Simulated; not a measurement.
# Cs and O on Ti(0001), ontop start, 2x2 cell: work function, bands and core levels, part 2 of 5

Aim: how the adsorbate changes the work function, the valence spectrum and the core levels in Cs and O on Ti(0001), ontop start, 2x2 cell. Spin–orbit coupling is left out of the bands throughout.

DFT, PBE, plane-wave PAW, default files, scalar-relativistic.

So far: The structure; The clean face.

**2. The clean face (continued)**

Maxima picked by a test of local sharpness, so broad peaks and shoulders can be missing; peaks within 0.45 eV of a curve's cut are left out. Valence peaks, by row:

```
photon energy (eV)  binding energy (eV)  height (% of the maximum within 13 eV)  main shell  its share (%)
              21.2                  0.8                                     100       Ti 3d          99.47
               150                  0.8                                     100       Ti 3d             99
              1487                 2.05                                   84.39       Ti 3d           50.4
              1487                  0.8                                     100       Ti 3d          76.69
              5415                  4.2                                   50.77       Ti 4s          99.38
              5415                  2.5                                     100       Ti 4s           95.8
              5415                 0.75                                   57.15       Ti 4s          74.85
              5415                 0.25                                   48.74       Ti 4s          78.49
              9252                  4.2                                   51.89       Ti 4s          99.72
              9252                 2.55                                     100       Ti 4s          98.49
              9252                 0.75                                   49.56       Ti 4s          88.42
              9252                 0.25                                   43.46       Ti 4s          90.25
```

The planar mean, electrostatic potential oscillates, so the rows of the table below give means over windows of 1 Å about each position, cut where the curve ends. Its maxima inside the range that stand out by 2 % of the span (Å: eV): 8.6: -0.321, 11.0: -0.0502, 13.3: -1.41. Its minima: 7.5: -12.9, 9.8: -12.7, 12.2: -12.6, 14.4: -12.8.

From the Fermi level. Planar mean, electrostatic potential against z; means over each step:

z (Å), planar mean, electrostatic potential (eV) and a bar from the least value:
```
        0        4.5 ##############################
        1        4.5 ##############################
        2        4.5 ##############################
        3        4.5 ##############################
        4        4.5 ##############################
        5        4.2 #############################
        6        2.2 #########################
        7       -8.1 #####
        8       -7.7 ######
        9       -4.0 #############
       10      -10.7 
       11       -1.8 ##################
       12      -10.2 #
       13       -5.1 ###########
       14       -9.0 ###
       15       -6.9 ########
       16        2.6 ##########################
       17        4.2 #############################
       18        4.4 ##############################
       19        4.4 ##############################
       20        4.4 ##############################
       21        4.4 ##############################
```

The spectra weight each projected shell by its atomic cross section (Dirac–Hartree–Slater) and angular factor, for unpolarised light with the analyser at 90° from the beam. Broadening, on top of any smearing of the DOS itself: a Gaussian of 0.3 eV and a Lorentzian of 0.2 eV plus 0 times the binding energy (full widths), Fermi edge at 20 K. Each atom is damped by exp[−depth/(λ cos θ)], θ = 0° from the normal, λ from the universal curve. Curves are cut 10 eV under the photon energy, above any shell that the free atom's threshold puts out of reach, or at the lower edge of the window: 7.5 eV at 21.2 eV, 7.5 eV at 150 eV, 7.5 eV at 1486.7 eV, 7.5 eV at 5414.7 eV and 7.5 eV at 9251.7 eV. Dipole terms alone, which is rough above 3 keV; no background, satellites or final-state effects.

Share of each shell in the spectrum's area (%), by photon energy:

```
 shell  21.2 eV  150 eV  1486.7 eV  5414.7 eV  9251.7 eV
 Ti 4s      1.4     2.7       48.6       91.5       96.5
Ti 4p*      0.1     0.2        1.8        1.1        0.7
 Ti 3d     98.5    97.1       49.6        7.4        2.8
```

At the Fermi level the DOS is 8.18 states/eV a cell, and on the broadened curves Ti 3d holds 85 % of the total there.

**3. Relaxing the atoms**

System of this step: CsTi16O. The cell holds 18 atoms: 1 Cs, 1 O and 16 Ti. Cell: a = 5.880 Å, b = 5.880 Å, c = 25.425 Å, α = 90.0°, β = 90.0°, γ = 60.0°. It derives from Ti. How the cell was made: adsorbate; added: Cs; second: O; site: ontop; coverage 0.25 monolayer; cell: 2x2; on one face. Regions: ad, 2 atoms (1 Cs and 1 O); L1, 4 atoms (4 Ti); L2, 4 atoms (4 Ti); L3, 4 atoms (4 Ti); rest, 4 atoms (4 Ti). Vacuum lies along c.

The cut or typed positions aren't at rest, and spectra shift with geometry, so the relaxation comes first. 8 atoms are held to stand for the bulk. A dipole correction cancels the field between unlike faces.

Contents of input.yaml:

```yaml
crystal:
  lattice:
    - [5.88, 0.0, 0.0]
    - [2.94, 5.0922293743, 0.0]
    - [0.0, 0.0, 25.425]
  atoms:
    - { symbol: Cs, position: [0.000500822, 0.0, 0.705014749] }
    - { symbol: O, position: [0.833785721, 0.833333333, 0.646017699] }
    - { symbol: Ti, position: [0.0, 0.0, 0.569321534] }
    - { symbol: Ti, position: [0.5, 0.0, 0.569321534] }
    - { symbol: Ti, position: [0.0, 0.5, 0.569321534] }
    - { symbol: Ti, position: [0.5, 0.5, 0.569321534] }
    - { symbol: Ti, position: [0.833333333, 0.333333333, 0.477876106] }
    - { symbol: Ti, position: [0.333333333, 0.333333333, 0.477876106] }
    - { symbol: Ti, position: [0.833333333, 0.833333333, 0.477876106] }
    - { symbol: Ti, position: [0.333333333, 0.833333333, 0.477876106] }
    - { symbol: Ti, position: [0.0, 0.0, 0.386430678] }
    - { symbol: Ti, position: [0.5, 0.0, 0.386430678] }
    - { symbol: Ti, position: [0.0, 0.5, 0.386430678] }
    - { symbol: Ti, position: [0.5, 0.5, 0.386430678] }
    - { symbol: Ti, position: [0.833333333, 0.333333333, 0.294985251] }
    - { symbol: Ti, position: [0.333333333, 0.333333333, 0.294985251] }
    - { symbol: Ti, position: [0.833333333, 0.833333333, 0.294985251] }
    - { symbol: Ti, position: [0.333333333, 0.833333333, 0.294985251] }
kpoints:
  mp_grid: { grid: [6, 6, 1] }
scf:
  occupations: { method: fermi_dirac, width: 0.05 }
  n_extra_bands: 14
hamiltonian:
  xc: pbe
  pseudopotentials: { kind: paw }
output:
  forces: true
  write_potential: true
  volumetric_format: []
efield:
  axis: 3
  dipole_correction: true
relax:
  f_tol: 0.03
  max_steps: 45
  constraints: [{ sites: [10, 11, 12, 13, 14, 15, 16, 17] }]
```

Started as:

```
> dft run input.yaml --threads 8 --pin off --max-ram 20480MiB --backend cpu --events-out ev --progress --plain --runs-dir out
```

Numbers of over 12 decimals in the logs are rounded to 6 here.

Output:

```text
[...]
Crystal: 18 atoms, lattice volume = 761.283 Å³
Basis set: ecut = 420 eV, 14821 PW (Γ), exchange–correlation on 80×80×360 points (8 copies of the dense FFT grid, shifted against one another)
Bands: 118, of which v1, the nominal top of the filled ones, is band 104 counted from 1 (103 counted from 0)
Symmetry: 1 space group operations
[...]
k-points: 20 of 36 (time reversal used)
[...]
SCF iter   1: F=—  HF=-46226.410780 eV  |F-HF|=—  |Δ(HF+E_count)|=         —  Δρ=6.19e-3  dr2=1.77e0  ethr=1.77e-3  p=0.396 e·Å  D=9.42e-2 V/Å  ΔV_dip=-2.40 eV  dr2_dipole=3.31e-1  V_vac-E_F(+/−)=1.72/4.13 eV  ⟨swp⟩=9.2  Hψ=11135  notcnv=0
[...]
SCF iter   7: F=-46226.376857 eV  HF=-46226.376867 eV  |F-HF|=1.01e-5  |Δ(HF+E_count)|=   1.28e-6  Δρ=2.17e-5  dr2=1.24e-5  ethr=1.09e-8  p=0.451 e·Å  D=1.07e-1 V/Å  ΔV_dip=-2.73 eV  dr2_dipole=6.52e-7  V_vac-E_F(+/−)=1.74/4.47 eV  ⟨swp⟩=16.9  Hψ=24566  notcnv=0
WARN: efield: at this solve's end the planar-averaged density reaches 1.36e-5 e/Å³ inside the ramp window [0.9107, 0.0893] (bound 1e-5 e/Å³); the window's nearer edge stands 5.23 Å from this solve's nearest atom along the axis. Its work functions, free energy, forces, stress, dipole, levels and responses can be off, and this figure does not tell by how much. A short vacuum, a low `basis.ecutwfc` or `basis.ecutrho_ratio` and negative occupations (`scf.occupations.method`) can put density there. See the manual's quickstart, § The vacuum guard
SCF 1 converged in 7 iterations: F = -46226.376857 eV  dr2 = 1.24e-5
  Residual-converged pass: ⟨swp⟩=1.1  Hψ=2442  notcnv=0  max |occ|·‖R‖ = 7.1e-9 eV (tolerance 1.0e-8 eV)  dr2=1.24e-5  dr2_onsite=2.75e-7  max |Δocc| = 8.0e-11
[...]
relax step   1: F+E_penalty+E_count = -46226.37685728 eV  Δ(F+E_penalty+E_count) = +0.000e0 eV  max|allowed force component| = 4.710e0 eV/Å  Δτ_max = 0.0000 Å  (7 SCF iters, dr2 threshold 2.25e-5 eV, accepted)
[...]
SCF iter   1: F=—  HF=-46227.710465 eV  |F-HF|=—  |Δ(HF+E_count)|=         —  Δρ=6.31e-3  dr2=1.12e0  ethr=4.83e-4  p=0.451 e·Å  D=1.07e-1 V/Å  ΔV_dip=-2.73 eV  dr2_dipole=7.48e-3  V_vac-E_F(+/−)=1.73/4.46 eV  ⟨swp⟩=1.8  Hψ=7339  notcnv=0
[...]
eigensolver tolerance schedule calibrated: the retry pair's looser diagonalisation under-reported the residual by θ = 0.10 (0.13/decade); ethr = c·dr2/N_el runs at the constant in force after the calibration composes with the one it found (an armed cap, an earlier calibration), c = 5.9e-2
[...]
SCF iter   2: F=—  HF=-46227.608914 eV  |F-HF|=—  |Δ(HF+E_count)|=   1.02e-1  Δρ=2.84e-3  dr2=1.72e-1  ethr=3.20e-4  p=0.533 e·Å  D=1.27e-1 V/Å  ΔV_dip=-3.22 eV  dr2_dipole=6.74e-2  V_vac-E_F(+/−)=1.25/4.47 eV  ⟨swp⟩=7.0  Hψ=6004  notcnv=0
[...]
SCF iter   6: F=-46227.585992 eV  HF=-46227.586011 eV  |F-HF|=1.95e-5  |Δ(HF+E_count)|=   2.50e-5  Δρ=3.83e-5  dr2=2.66e-5  ethr=2.87e-8  p=0.485 e·Å  D=1.15e-1 V/Å  ΔV_dip=-2.93 eV  dr2_dipole=3.94e-6  V_vac-E_F(+/−)=1.54/4.47 eV  ⟨swp⟩=19.1  Hψ=27238  notcnv=0
[...]
SCF 2 converged in 6 iterations: F = -46227.585992 eV  dr2 = 2.66e-5
[...]
relax step   2: F+E_penalty+E_count = -46227.58599190 eV  Δ(F+E_penalty+E_count) = -1.209e0 eV  max|allowed force component| = 4.025e0 eV/Å  Δτ_max = 0.1947 Å  (6 SCF iters, dr2 threshold 1.00e-4 eV, accepted)
[...]
SCF iter   6: F=-46228.606572 eV  HF=-46228.606576 eV  |F-HF|=4.35e-6  |Δ(HF+E_count)|=   3.13e-5  Δρ=2.99e-5  dr2=1.29e-5  ethr=2.23e-8  p=0.469 e·Å  D=1.11e-1 V/Å  ΔV_dip=-2.83 eV  dr2_dipole=2.00e-7  V_vac-E_F(+/−)=1.62/4.46 eV  ⟨swp⟩=18.4  Hψ=28026  notcnv=0
[...]
SCF 3 converged in 6 iterations: F = -46228.606572 eV  dr2 = 1.29e-5
[...]
relax step   3: F+E_penalty+E_count = -46228.60657180 eV  Δ(F+E_penalty+E_count) = -1.021e0 eV  max|allowed force component| = 3.127e0 eV/Å  Δτ_max = 0.1966 Å  (6 SCF iters, dr2 threshold 1.00e-4 eV, accepted)
[...]
relax step   4: F+E_penalty+E_count = -46229.19250569 eV  Δ(F+E_penalty+E_count) = -5.859e-1 eV  max|allowed force component| = 8.918e-1 eV/Å  Δτ_max = 0.1949 Å  (6 SCF iters, dr2 threshold 1.00e-4 eV, accepted)
[...]
relax step   5: F+E_penalty+E_count = -46229.29299016 eV  Δ(F+E_penalty+E_count) = -1.005e-1 eV  max|allowed force component| = 3.860e-1 eV/Å  Δτ_max = 0.2000 Å  (5 SCF iters, dr2 threshold 6.47e-5 eV, accepted)
[...]
relax step   6: F+E_penalty+E_count = -46229.33438666 eV  Δ(F+E_penalty+E_count) = -4.140e-2 eV  max|allowed force component| = 1.446e-1 eV/Å  Δτ_max = 0.0953 Å  (6 SCF iters, dr2 threshold 1.21e-5 eV, accepted)
[...]
relax step   7: F+E_penalty+E_count = -46229.34339034 eV  Δ(F+E_penalty+E_count) = -9.004e-3 eV  max|allowed force component| = 1.099e-1 eV/Å  Δτ_max = 0.0763 Å  (7 SCF iters, dr2 threshold 2.93e-6 eV, accepted)
[...]
relax step   8: F+E_penalty+E_count = -46229.34821613 eV  Δ(F+E_penalty+E_count) = -4.826e-3 eV  max|allowed force component| = 3.333e-2 eV/Å  Δτ_max = 0.0290 Å  (6 SCF iters, dr2 threshold 1.69e-6 eV, accepted)
SCF iter   1: F=—  HF=-46229.349761 eV  |F-HF|=—  |Δ(HF+E_count)|=         —  Δρ=5.55e-4  dr2=5.64e-3  ethr=1.78e-5  p=0.459 e·Å  D=1.09e-1 V/Å  ΔV_dip=-2.78 eV  dr2_dipole=4.62e-4  V_vac-E_F(+/−)=1.68/4.46 eV  ⟨swp⟩=2.1  Hψ=4043  notcnv=0
[...]
SCF iter   6: F=-46229.349151 eV  HF=-46229.349151 eV  |F-HF|=4.77e-9  |Δ(HF+E_count)|=   4.49e-8  Δρ=1.99e-6  dr2=4.44e-8  ethr=4.83e-11  p=0.460 e·Å  D=1.09e-1 V/Å  ΔV_dip=-2.78 eV  dr2_dipole=9.60e-11  V_vac-E_F(+/−)=1.68/4.46 eV  ⟨swp⟩=16.4  Hψ=19007  notcnv=0
[...]
SCF 9 converged in 6 iterations: F = -46229.349151 eV  dr2 = 4.44e-8
relax step   9: F+E_penalty+E_count = -46229.34915068 eV  Δ(F+E_penalty+E_count) = -9.345e-4 eV  max|allowed force component| = 1.973e-2 eV/Å  Δτ_max = 0.0109 Å  (6 SCF iters, accepted)
NSCF: frozen V_eff on 20 k-points
[...]
SCF converged after 6 iterations
Free energy (F): -46229.349151 eV
[...]
Internal energy: -46229.099792 eV  (E = F + TS)
E sigma→0 (E₀):  -46229.224472 eV
Entropy (-TS):   -0.249358 eV (-13.853 meV/atom)
Fermi energy:    3.863088 eV
Dipole field:    D = 0.109308 V/Å  (p = 0.459872 e·Å, saw-weighted, corrected)
Work function:   Φ+ = 1.6824 eV (in doubt: plateau slope 1.2e-2 eV/Å)   Φ− = 4.4639 eV
[...]
Vacuum region:   at the solve's end the planar-averaged density reaches 6.02e-5 e/Å³ inside the ramp window [0.9140, 0.0927] (bound 1e-5 e/Å³)
[...]
--- Forces (eV/Å), atoms counted from 1 ---
  atom   1  Cs    -0.00300827    -0.00157748     0.00014265
  atom   2  O     -0.00855107    -0.00500367    -0.01776726
  atom   3  Ti     0.00730162     0.00403151    -0.00017703
  atom   4  Ti    -0.00463090     0.01214869     0.00930523
  atom   5  Ti     0.00818055    -0.00997273     0.00929928
  atom   6  Ti    -0.00839925    -0.00491414     0.00345456
  atom   7  Ti     0.00130269     0.00452573     0.00880619
  atom   8  Ti     0.00111606     0.00074104    -0.00787370
  atom   9  Ti     0.00927742     0.00535505    -0.01972993
  atom  10  Ti     0.00462941    -0.00106931     0.00879286
  atom  11  Ti    -0.07582395    -0.04383543    -0.76890842
  atom  12  Ti     0.08094476     0.00750501    -0.44981450
  atom  13  Ti     0.04711719     0.06643474    -0.44982252
  atom  14  Ti    -0.05244893    -0.03029783    -0.67941388
  atom  15  Ti    -0.04307896     0.00822791     0.58147075
  atom  16  Ti     0.04081749     0.02357076     0.61321621
  atom  17  Ti     0.00970916     0.00557119     0.57714549
  atom  18  Ti    -0.01441884    -0.04141973     0.58146475
  max |Σ_I F_I| component: 4.09e-4 eV/Å
--- Band table (eV; the first three rows and the last of 20) ---
  k-point 0: bands = [... 100 lower, 3.9748, 4.0702, 4.1516, 4.2449, 4.3163, 4.3300, 4.4627, 4.4961, ... 10 higher]
  k-point 1: bands = [... 100 lower, 3.9646, 3.9829, 4.0340, 4.1295, 4.1771, 4.2273, 4.3320, 4.4002, ... 10 higher]
  k-point 2: bands = [... 100 lower, 3.8054, 3.8278, 3.8517, 3.8909, 3.9516, 4.0235, 4.0668, 4.1019, ... 10 higher]
  k-point 19: bands = [... 100 lower, 3.5119, 3.5609, 3.5673, 3.6856, 3.7743, 3.8557, 3.8991, 3.9164, ... 10 higher]
--- Relaxed structure (9 steps of the walk, 9 accepted, 0 SCFs on fresh bases) ---
  F+E_penalty+E_count = -46229.34915068 eV   max|allowed force component| = 1.973e-2 eV/Å
  atoms:
    - { symbol: Cs, position: [-0.00427021, -0.00243322, 0.706649] }
    - { symbol: O, position: [0.830674, 0.830645, 0.612696] }
    - { symbol: Ti, position: [-0.00571791, -0.00570795, 0.566429] }
    - { symbol: Ti, position: [0.495554, -0.010187, 0.575521] }
    - { symbol: Ti, position: [-0.010171, 0.495540, 0.575524] }
    - { symbol: Ti, position: [0.498707, 0.498666, 0.562403] }
    - { symbol: Ti, position: [0.840475, 0.332039, 0.479811] }
    - { symbol: Ti, position: [0.326137, 0.326119, 0.483292] }
    - { symbol: Ti, position: [0.829620, 0.829610, 0.479928] }
    - { symbol: Ti, position: [0.332047, 0.840454, 0.479812] }
    - { symbol: Ti, position: [0.0, 0.0, 0.386431] }
    - { symbol: Ti, position: [0.5, 0.0, 0.386431] }
    - { symbol: Ti, position: [0.0, 0.5, 0.386431] }
    - { symbol: Ti, position: [0.5, 0.5, 0.386431] }
    - { symbol: Ti, position: [0.833333, 0.333333333, 0.294985] }
    - { symbol: Ti, position: [0.333333333, 0.333333333, 0.294985] }
    - { symbol: Ti, position: [0.833333, 0.833333, 0.294985] }
    - { symbol: Ti, position: [0.333333, 0.833333, 0.294985] }
```

Wall time 4.9 min (8 threads of Arm Neoverse V1, shared host); peak memory 3.9 GiB.

This run has no spin polarisation although its electron count is odd.

The steps of the relaxation:

```
step  energy less that of the first step (eV)  largest force component (eV/Å)
   1                                   0.0000                          4.7099
   2                                  -1.2091                          4.0253
   3                                  -2.2297                          3.1266
   4                                  -2.8156                          0.8918
   5                                  -2.9161                          0.3860
   6                                  -2.9575                          0.1446
   7                                  -2.9665                          0.1099
   8                                  -2.9714                          0.0333
   9                                  -2.9723                          0.0197
```

The atoms that moved most (Å):

```
atom      dx      dy      dz  length
  O2  -0.026  -0.014  -0.847   0.848
 Ti6  -0.012  -0.007  -0.176   0.176
 Ti5  -0.073  -0.023   0.158   0.175
 Ti4  -0.056  -0.052   0.158   0.175
 Ti8  -0.064  -0.037   0.138   0.156
 Ti3  -0.050  -0.029  -0.074   0.094
 Ti9  -0.033  -0.019   0.052   0.064
 Ti7   0.038  -0.007   0.049   0.063
```

The relaxed structure:

```cif
data_structure
_symmetry_space_group_name_H-M 'P 1'
_symmetry_Int_Tables_number 1
_cell_length_a 5.8800
_cell_length_b 5.8800
_cell_length_c 25.4250
_cell_angle_alpha 90.000
_cell_angle_beta 90.000
_cell_angle_gamma 60.000
_cell_volume 761.28
loop_
_atom_site_label
_atom_site_type_symbol
_atom_site_fract_x
_atom_site_fract_y
_atom_site_fract_z
_atom_site_occupancy
Cs1 Cs 0.99573 0.99757 0.70665 1
O2 O 0.83067 0.83065 0.61270 1
Ti3 Ti 0.99428 0.99429 0.56643 1
Ti4 Ti 0.49555 0.98981 0.57552 1
Ti5 Ti 0.98983 0.49554 0.57552 1
Ti6 Ti 0.49871 0.49867 0.56240 1
Ti7 Ti 0.84048 0.33204 0.47981 1
Ti8 Ti 0.32614 0.32612 0.48329 1
Ti9 Ti 0.82962 0.82961 0.47993 1
Ti10 Ti 0.33205 0.84045 0.47981 1
Ti11 Ti 0.00000 0.00000 0.38643 1
Ti12 Ti 0.50000 0.00000 0.38643 1
Ti13 Ti 0.00000 0.50000 0.38643 1
Ti14 Ti 0.50000 0.50000 0.38643 1
Ti15 Ti 0.83333 0.33333 0.29499 1
Ti16 Ti 0.33333 0.33333 0.29499 1
Ti17 Ti 0.83333 0.83333 0.29499 1
Ti18 Ti 0.33333 0.83333 0.29499 1
```

This step gave:

```yaml
free_energy: -46229.3492 eV
energy_at_zero_smearing: -46229.2245 eV
smearing_term_ts: 0.2494 eV
fermi_energy: 3.863 eV
symmetry_operations: 1
work_function_upper_face: 1.681 eV
work_function_lower_face: 4.464 eV
```

The relaxation ends 165 meV an atom lower, with a largest force component of 0.020 eV/Å on the free atoms. For the work function, upper face, step 2 gave 4.41 eV; this run, with 18 atoms, gives 1.68 eV (-62 %).

[end of part 2 of 5]

[Logs are printed without paths, hosts, clocks, repeated set-up lines and the standing remarks that a program may print on its own settings, such as how far it seeks lower states.]

[Hosts, paths, dates, database ids (printed as entryN), source tags and the programs' standing remarks are cut or masked in the printed files.]

[Maps of the electrostatic potential energy from the program leave out the sawtooth potential of an applied field or a dipole correction, so their vacuum need not be flat; work functions include it.]
